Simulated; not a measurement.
# CsBr: the band gap up the ladder of functionals

The task here is to estimate one member of a computed series from the others.

Code: an electronic-structure code. PAW datasets, plane waves. No spin polarisation and no zero-point or thermal motion; the cell was built from a prototype and may be hypothetical.

### The cell

The cell was relaxed beforehand with r2SCAN.

The sheet's in-plane cell has a = 5.997 Å, b = 5.997 Å (γ = 120.0°), and its outermost atoms lie 0.00 Å apart along the normal. Near Cs stand 3 Br at 3.46 Å; near Br stand 3 Cs at 3.46 Å.

Structure file:

```xyz
2
Lattice="5.9970 0.0000 0.0000 -2.9985 5.1936 0.0000 0.0000 0.0000 24.6000" Properties=species:S:1:pos:R:3 pbc="T T F"
Cs    0.0000    3.4624    8.2016
Br    2.9985    1.7312    8.1984
```
Two periodic directions, a and b.

The first run:

File input.yaml:

```yaml
crystal:
  lattice:
    - [5.997019237, -1.0e-10, 0.0]
    - [-2.9985096184, 5.1935710062, 0.0]
    - [0.0, 0.0, 24.6]
  atoms:
    - { symbol: Cs, position: [0.3333333333, 0.6666666667, 0.3333974688] }
    - { symbol: Br, position: [0.6666666667, 0.3333333333, 0.3332691979] }
  periodic: [true, true, false]
kpoints:
  mp_grid: { grid: [6, 6, 1] }
  band_path:
    path:
      - [0, 0, 0]
      - [0.5, 0, 0]
      - [0.3333333333333, 0.3333333333333, 0]
      - [0, 0, 0]
    npoints: 10
hamiltonian:
  xc: pbe
scf:
  occupations: { method: fermi_dirac, width: 0.02 }
  n_extra_bands: 4
output:
  forces: true
  stress: true
  eigenvalues: true
```

Launch:

```console
$ dft run input.yaml --threads 2 --pin off --max-ram 18432MiB --backend cpu --events-out ev --progress --plain --runs-dir out
```

Among the steps run: PBE bands along the symmetry lines; r2SCAN; HSE06; Single point with PBE+SOC; Single point with PBE0; Single point with LDA; HSE06+SOC; r2SCANh at the same geometry; Hartree-Fock at the same geometry.

One table of the session follows, with a row left open; its other results are not shown here.

| level | gap (eV) |
| --- | --- |
| PBE | 4.11 |
| r2SCAN | 4.89 |
| HSE06 | 5.12 |
| PBE+SOC | 4.00 |
| PBE0 | 5.81 |
| LDA | 4.12 |
| HSE06+SOC | 5.01 |
| r2SCANh | ? |
| Hartree-Fock | 9.54 |

Q: Estimate the row for r2SCANh from the others.

**Answer.** gap (eV): 5.45. In the column «gap (eV)» it lies between HSE06 (5.12) and PBE0 (5.81).

The gap runs from 4.00 eV (PBE+SOC) to 9.54 eV (Hartree-Fock). Against HSE06, PBE is short by 1.01 eV, at 80 % of it, and r2SCAN 96 %. PBE0 lies 0.69 eV above HSE06, which differs from it by screening the long-range exchange.

Limits of these values: Warnings in the runs' records: stress exchange threshold loose, stress scf threshold loose.

Time and hardware: 9 timed runs behind this (inputs of 2 atoms) took 4.2 s to 1.7 min of wall time each (median 57 s), on 2 threads of AMD EPYC 7R13 (Zen 3), plus one NVIDIA H100 GPU for 6 of the runs. For example: LDA single point, 4.2 s on 2 threads; PBE band structure, 8.5 s on 2 threads; r2SCAN single point, 14 s on 2 threads; r2SCANh single point, 57 s on one NVIDIA H100 GPU, with 2 threads; HSE06 single point, 68 s on one NVIDIA H100 GPU, with 2 threads; PBE0 single point, 87 s on one NVIDIA H100 GPU, with 2 threads. This isn't a like-for-like benchmark. The hosts were shared, and the program was a development build.
